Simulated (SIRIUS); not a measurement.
# ReS2 (Fm-3m) in SIRIUS: reference runs

Aim: a first look at ReS2 with PBE, on the cell as given.

Program: SIRIUS 7.10.0. These are calculated values, not measurements. Logs are shortened: lines on timing, memory, paths and dates and some standing lists are left out, and cuts for length are marked. The log counts tension as positive stress, the text compression.

## 1. The crystal as given

The structure is cubic, space group Fm-3m (No. 225). Conventional cell: a = 5.763 Å, b = 5.763 Å, c = 5.763 Å, α = 90.00°, β = 90.00°, γ = 90.00°. Re (site symmetry m-3m) has 8 S at 2.50 Å as nearest neighbours. S (site symmetry -43m) is surrounded by 4 Re at 2.50 Å.

The cell was built by a generator and needn't be a form met in nature.

## 2. Single point, PBE

sirius.json

```json
{
  "control": {
    "processing_unit": "cpu",
    "verbosity": 2,
    "num_bands_to_print": 22,
    "print_forces": true,
    "print_stress": true
  },
  "parameters": {
    "electronic_structure_method": "pseudopotential",
    "xc_functionals": ["XC_GGA_X_PBE", "XC_GGA_C_PBE"],
    "gk_cutoff": 8.5,
    "pw_cutoff": 17.0,
    "ngridk": [8, 8, 8],
    "shiftk": [0, 0, 0],
    "smearing": "fermi_dirac",
    "smearing_width": 0.0018374661,
    "num_bands": 22,
    "num_mag_dims": 0,
    "num_dft_iter": 100,
    "energy_tol": 1e-08,
    "density_tol": 1e-06
  },
  "iterative_solver": {
    "type": "davidson",
    "min_tolerance": 1e-09,
    "tolerance_scale": [0.1, 0.25]
  },
  "mixer": {
    "type": "anderson",
    "beta": 0.7,
    "max_history": 8
  },
  "settings": {
    "tol_ne": 1e-10,
    "pseudo_grid_cutoff": 6.5
  },
  "unit_cell": {
    "lattice_vectors": [
      [0.0, 5.444924574668, 5.444924574668],
      [5.444924574668, 0.0, 5.444924574668],
      [5.444924574668, 5.444924574668, 0.0]
    ],
    "atom_coordinate_units": "lattice",
    "atom_types": ["Re", "S"],
    "atom_files": {
      "S": "S.json",
      "Re": "Re.json"
    },
    "atoms": {
      "Re": [
        [0.0, 0.0, 0.0]
      ],
      "S": [
        [0.25, 0.25, 0.25],
        [0.75, 0.75, 0.75]
      ]
    }
  }
}
```

Potentials or basis: PseudoDojo 0.4.1 PBE standard (scalar relativistic).

Launch:

```console
upf_to_json S.upf
upf_to_json Re.upf
OMP_NUM_THREADS=1 sirius.scf --input=sirius.json --output=out.json --task=0
```

Standard output:

```text
[info] SIRIUS version : 7.10.0
[info] number of MPI ranks           : 1
[info] MPI grid                      : 1 1
[info] maximum number of OMP threads : 1
[fft] FFT context for density and potential
[fft] =====================================
[fft]   comm size                             : 1
[fft]   plane wave cutoff                     : 17
[fft]   grid size                             : 45 45 45   total : 91125
[fft]   grid limits                           : -22 22   -22 22   -22 22
[fft]   number of G-vectors within the cutoff : 13407
[fft]   local number of G-vectors             : 13407
[fft]   number of G-shells                    : 736
[fft] FFT context for coarse grid
[fft] =====================================
[fft]   comm size                             : 1
[fft]   plane wave cutoff                     : 17
[fft]   grid size                             : 45 45 45   total : 91125
[fft]   grid limits                           : -22 22   -22 22   -22 22
[fft]   number of G-vectors within the cutoff : 13407
[fft]   local number of G-vectors             : 13407
[fft]   number of G-shells                    : 736
[unit cell] lattice vectors
[unit cell]   a1 :       0.0000000000      5.4449245747      5.4449245747
[unit cell]   a2 :       5.4449245747      0.0000000000      5.4449245747
[unit cell]   a3 :       5.4449245747      5.4449245747      0.0000000000
[unit cell] reciprocal lattice vectors
[unit cell]   b1 :      -0.5769763402      0.5769763402      0.5769763402
[unit cell]   b2 :       0.5769763402     -0.5769763402      0.5769763402
[unit cell]   b3 :       0.5769763402      0.5769763402     -0.5769763402
[unit cell] unit cell volume :       322.85357516 [a.u.^3]
[unit cell] 1/sqrt(omega)    :         0.05565410
[unit cell] MT volume        :         0.00000000 ( 0.00%)
[unit cell] IT volume        :       322.85357516 (100.00%)
[unit cell] number of atom types : 2
[unit cell] type id : 0 symbol : Re mt_radius :  13.770000 num_atoms : 1
[unit cell] type id : 1 symbol :  S mt_radius :  11.450000 num_atoms : 2
[unit cell] total number of atoms : 3
[unit cell] number of symmetry classes : 2
[unit cell] number of PAW atoms : 0
[unit cell] atom id  type id  class id             position                      vector_field
[unit cell] ------------------------------------------------------------------------------------------
[unit cell]      0        0        0      0.00000   0.00000   0.00000      0.00000   0.00000   0.00000
[unit cell]      1        1        1      0.25000   0.25000   0.25000      0.00000   0.00000   0.00000
[unit cell]      2        1        1      0.75000   0.75000   0.75000      0.00000   0.00000   0.00000
[unit cell] atom id         position (Cartesian, a.u.)
[unit cell] ---------------------------------------------
[unit cell]      0       0.000000    0.000000    0.000000
[unit cell]      1       2.722462    2.722462    2.722462
[unit cell]      2       8.167387    8.167387    8.167387
[unit cell] class id : 0 atom id : 0
[unit cell] class id : 1 atom id : 1 2
[unit cell] minimum bond length:     4.715443
[unit cell] total number of pseudo wave-functions: 18
[sym] space group number   : 225
[... 291 lines left out ...]
[diagonalize] ik:    1   -2.440908   -1.038699   -1.038593   -1.038593   -0.091369    0.081118    0.255729    0.255729    0.273965    0.418362    0.418362    0.447465    0.491964    0.491964    0.597745    0.635547    0.635547    0.704270    0.704270    0.715583    0.748087    0.874911
[diagonalize] ik:    2   -2.440904   -1.038999   -1.038640   -1.038640   -0.073051    0.050714    0.267328    0.267328    0.320211    0.391702    0.391702    0.394395    0.495196    0.495196    0.556709    0.631129    0.631129    0.737454    0.751749    0.751749    0.805628    0.886113
[diagonalize] ik:    3   -2.440899   -1.039298   -1.038687   -1.038687   -0.047074    0.020230    0.280281    0.280281    0.341971    0.364993    0.377269    0.377269    0.475044    0.475044    0.548334    0.644715    0.644715    0.747969    0.805521    0.805521    0.808631    0.910958
[diagonalize] ik:    4   -2.440898   -1.039422   -1.038706   -1.038706   -0.026760   -0.000400    0.285991    0.285991    0.325555    0.374113    0.374113    0.376922    0.462754    0.462754    0.554502    0.651812    0.651812    0.750646    0.785468    0.836355    0.836355    0.942333
[diagonalize] ...
[diagonalize] ik:   24   -2.440896   -1.039281   -1.038913   -1.038823   -0.027387    0.017032    0.230060    0.266176    0.295978    0.379306    0.405790    0.456548    0.472982    0.478370    0.591286    0.602852    0.629714    0.699872    0.780153    0.828567    0.876750    0.898972
[diagonalize] ik:   25   -2.440894   -1.039259   -1.039047   -1.038842   -0.009677    0.003802    0.219949    0.255588    0.315704    0.357783    0.394059    0.474758    0.487446    0.494903    0.573121    0.594044    0.637881    0.708059    0.773760    0.824276    0.862145    0.912607
[diagonalize] ik:   26   -2.440895   -1.039194   -1.039096   -1.038804   -0.013923    0.004300    0.233945    0.253415    0.328939    0.334555    0.402786    0.471023    0.475985    0.495648    0.572664    0.599458    0.634907    0.710242    0.768877    0.840290    0.869093    0.894700
[diagonalize] ik:   27   -2.440894   -1.039355   -1.038964   -1.038884   -0.010616    0.010005    0.199027    0.269174    0.306376    0.373973    0.387578    0.458991    0.490116    0.524720    0.560953    0.599632    0.640130    0.705053    0.782725    0.805454    0.869378    0.875405
[diagonalize] ik:   28   -2.440894   -1.039159   -1.039159   -1.038884   -0.001066   -0.001066    0.216842    0.240827    0.341086    0.341086    0.388701    0.473207    0.500221    0.518082    0.570250    0.570250    0.650426    0.710580    0.756200    0.826210    0.826210    0.962687
[find] Charges and magnetic moments
[find] --------------------------------------------------------------------------------
[find] total charge          : 27.000000
[find] Energy
[find] --------------------------------------------------------------------------------
[find] valence_eval_sum               :      -5.65647162
[find] <rho|V^{XC}>                   :     -18.84328006
[find] <rho|E^{XC}>                   :     -23.69840283
[find] <mag|B^{XC}>                   :       0.00000000
[find] <rho|V^{H}>                    :      37.94454402
[find] one-electron contribution      :     -24.75773558 (Ha),     -49.51547117 (Ry)
[find] hartree contribution           :      18.97227201
[find] xc contribution                :     -23.69840283
[find] ewald contribution             :     -79.37950881
[find] PAW contribution               :       0.00000000
[find] smearing (-TS)                 :      -0.00121495
[find] SCF correction                 :       0.00000063
[find] Total energy                   :    -108.86337458 (Ha),    -217.72674917 (Ry)
[find] Free energy (E-TS)             :    -108.86458953 (Ha),    -217.72917907 (Ry)
[find] band gap (eV)                  :       0.00000000
[find] Efermi                         :       0.49498616
[find] iteration : 10, RMS : 1.359138032171e-07, energy difference : 6.244547989809e-09
[find] Hartree energy of density residual : 1.009226881017e-11
[find] bands are converged : true
[find] iterative solver converged : true
[find] converged after 11 SCF iterations!
[find] Charges and magnetic moments
[find] --------------------------------------------------------------------------------
[find] total charge          : 27.000000
[find] Energy
[find] --------------------------------------------------------------------------------
[find] valence_eval_sum               :      -5.65647162
[find] <rho|V^{XC}>                   :     -18.84328006
[find] <rho|E^{XC}>                   :     -23.69840283
[find] <mag|B^{XC}>                   :       0.00000000
[find] <rho|V^{H}>                    :      37.94454402
[find] one-electron contribution      :     -24.75773558 (Ha),     -49.51547117 (Ry)
[find] hartree contribution           :      18.97227201
[find] xc contribution                :     -23.69840283
[find] ewald contribution             :     -79.37950881
[find] PAW contribution               :       0.00000000
[find] smearing (-TS)                 :      -0.00121495
[find] SCF correction                 :       0.00000063
[find] Total energy                   :    -108.86337458 (Ha),    -217.72674917 (Ry)
[find] Free energy (E-TS)             :    -108.86458953 (Ha),    -217.72917907 (Ry)
[find] band gap (eV)                  :       0.00000000
[find] Efermi                         :       0.49498616
[ground_state] === stress tensor components [kbar] ===
[ground_state] === stress_kin ===
[ground_state] -19248.690872    0.000000    0.000000
[ground_state]     0.000000-19248.690872   -0.000000
[ground_state]     0.000000   -0.000000-19248.690872
[ground_state] === stress_har ===
[ground_state] -5763.019560    0.000000    0.000000
[ground_state]     0.000000-5763.019560   -0.000000
[ground_state]     0.000000   -0.000000-5763.019560
[ground_state] === stress_ewald ===
[ground_state] 24112.328859   -0.000000   -0.000000
[ground_state]    -0.00000024112.328859    0.000000
[ground_state]    -0.000000    0.00000024112.328859
[ground_state] === stress_vloc ===
[ground_state]  5300.790738   -0.000000   -0.000000
[ground_state]    -0.000000 5300.790738    0.000000
[ground_state]    -0.000000    0.000000 5300.790738
[ground_state] === stress_xc ===
[ground_state] -4246.603068    0.000000   -0.000000
[ground_state]     0.000000-4246.603068   -0.000000
[ground_state]    -0.000000   -0.000000-4246.603068
[ground_state] === stress_core ===
[ground_state]  9513.371606   -0.000000   -0.000000
[ground_state]    -0.000000 9513.371606    0.000000
[ground_state]    -0.000000    0.000000 9513.371606
[ground_state] === stress_nonloc ===
[ground_state] -9667.735757    0.000000    0.000000
[ground_state]     0.000000-9667.735757   -0.000000
[ground_state]     0.000000   -0.000000-9667.735757
[ground_state] === stress_us_nl ===
[ground_state] -9667.735757    0.000000    0.000000
[ground_state]     0.000000-9667.735757   -0.000000
[ground_state]     0.000000   -0.000000-9667.735757
[ground_state] === stress_total ===
[ground_state]     0.441945    0.000000    0.000000
[ground_state]     0.000000    0.441945   -0.000000
[ground_state]     0.000000   -0.000000    0.441945
[ground_state] ==== total Forces in Ha/bohr =====
[ground_state] atom:    0, force:       0.0000000      0.0000000      0.0000000
[ground_state] atom:    1, force:      -0.0000000      0.0000000      0.0000000
[ground_state] atom:    2, force:       0.0000000     -0.0000000     -0.0000000
[ground_state] ==== ultrasoft contribution from Qij =====
[ground_state] atom:    0, force:       0.0000000      0.0000000      0.0000000
[ground_state] atom:    1, force:       0.0000000      0.0000000      0.0000000
[ground_state] atom:    2, force:       0.0000000      0.0000000      0.0000000
[ground_state] ==== non-local contribution from Beta-projector =====
[ground_state] atom:    0, force:       0.0000000      0.0000000      0.0000000
[ground_state] atom:    1, force:      -0.0000000      0.0000000      0.0000000
[ground_state] atom:    2, force:       0.0000000     -0.0000000     -0.0000000
[ground_state] ==== contribution from local potential =====
[ground_state] atom:    0, force:       0.0000000      0.0000000      0.0000000
[ground_state] atom:    1, force:      -0.0000000     -0.0000000     -0.0000000
[ground_state] atom:    2, force:       0.0000000      0.0000000      0.0000000
[ground_state] ==== contribution from core density =====
[ground_state] atom:    0, force:       0.0000000      0.0000000      0.0000000
[ground_state] atom:    1, force:      -0.0000000     -0.0000000     -0.0000000
[ground_state] atom:    2, force:       0.0000000     -0.0000000     -0.0000000
[ground_state] ==== Ewald forces from ions =====
[ground_state] atom:    0, force:       0.0000000      0.0000000      0.0000000
[ground_state] atom:    1, force:       0.0000000     -0.0000000     -0.0000000
[ground_state] atom:    2, force:       0.0000000      0.0000000     -0.0000000
[~DFT_ground_state] local op. applied: 17731
[~DFT_ground_state] evp. work count: 3273.76
[~DFT_ground_state] number of iterative solver steps: 1299
```

It took 53 s on 1 thread of Arm Neoverse V2, shared host; peak memory 0.4 GiB.

Results:

```
Free energy            : -2962.3564 eV
Pressure               : 0.0 GPa
Band gap on the k mesh : none (metal or under the smearing width)
```

The run has no spin-orbit coupling, so splittings on Re are missing.
